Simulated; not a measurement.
BAs:

```
CELL_PARAMETERS angstrom
2.12755 0.00000 0.00000
0.00000 3.17406 0.00000
0.00000 0.00000 4.95098
ATOMIC_POSITIONS crystal
B 0.00000 0.50000 0.00000
As 0.50000 0.50000 0.50000
```

The cell was built by a generator and needn't be a form met in nature.

- Program: an electronic-structure code
- Task: relaxation of cell and atoms
- Functional: PBE
- Dispersion: D4
- Potentials or basis: built-in PAW
- Cutoff: 420 eV (not typed: the program's choice for these potentials)
- k mesh: 12 × 8 × 6
- Occupations: fermi-dirac, width 0.05 eV
- Spin: no spin polarisation

At the start: volume 16.72 Å³/atom.

Q: Where does the relaxation end?

A: It ends after 28 steps and the volume is 12.56 Å³/atom (-24.9 %); space group P4/mmm (No. 123, to 0.05 Å).

The path:
| step | energy change (eV) | largest force (eV/Å) | volume (Å³) |
| --- | --- | --- | --- |
| 1 | 0.0000 | 0.0000 | 33.43 |
| 2 | -0.4256 | 0.0000 | 31.76 |
| 3 | -0.7487 | 0.0000 | 29.67 |
| 4 | -1.0304 | 0.0000 | 29.82 |
| 5 | -1.3077 | 0.0000 | 28.31 |
| 6 | -1.4345 | 0.0000 | 26.53 |
| 7 | -1.4606 | 0.0000 | 27.50 |
| 8 | -1.4649 | 0.0000 | 27.55 |
| 9 | -1.4773 | 0.0000 | 27.68 |
| 10 | -1.4827 | 0.0000 | 27.77 |
| 11 | -1.4835 | 0.0000 | 27.78 |
| 12 | -1.4838 | 0.0000 | 27.76 |
| 13 | -1.4840 | 0.0000 | 27.76 |
| 14 | -1.4844 | 0.0000 | 27.75 |
| 15 | -1.4845 | 0.0000 | 27.75 |
| 16 | -1.5160 | 0.0000 | 27.75 |
| 17 | -1.5219 | 0.0000 | 27.86 |
| 18 | -1.5697 | 0.0000 | 28.31 |
| 19 | -1.7677 | 0.0000 | 27.47 |
| 20 | -2.0100 | 0.0000 | 26.27 |
| 21 | -2.2435 | 0.0000 | 25.26 |
| 22 | -2.3330 | 0.0000 | 24.30 |
| 23 | -2.3495 | 0.0000 | 25.11 |
| 24 | -2.3502 | 0.0000 | 25.05 |
| 25 | -2.3572 | 0.0000 | 25.05 |
| 26 | -2.3573 | 0.0000 | 25.11 |
| 27 | -2.3573 | 0.0000 | 25.11 |
| 28 | -2.3574 | 0.0000 | 25.11 |

Final structure:
```xyz
2
Lattice="3.1230 0.0000 0.0000 0.0000 2.5644 0.0000 0.0000 0.0000 3.1357" Properties=species:S:1:pos:R:3 pbc="T T T"
B     0.0000    1.2822    0.0000
As    1.5615    1.2822    1.5678
```

Caveat: the volume moved by over 15 %; the plane-wave basis is chosen anew once the cell has moved, so the energies of steps on either side of that aren't comparable.

The PBE+D4 cell relaxation behind this (2 atoms in its input) took 53 s of wall time on 2 threads of Arm Neoverse V2, with a peak memory of 0.36 GiB. Launch command: `dft run input.yaml --threads 2 --pin off --max-ram 5632MiB --backend cpu --events-out ev --progress --plain --runs-dir out`. The host was shared, so the time is rough. The program was a development build.
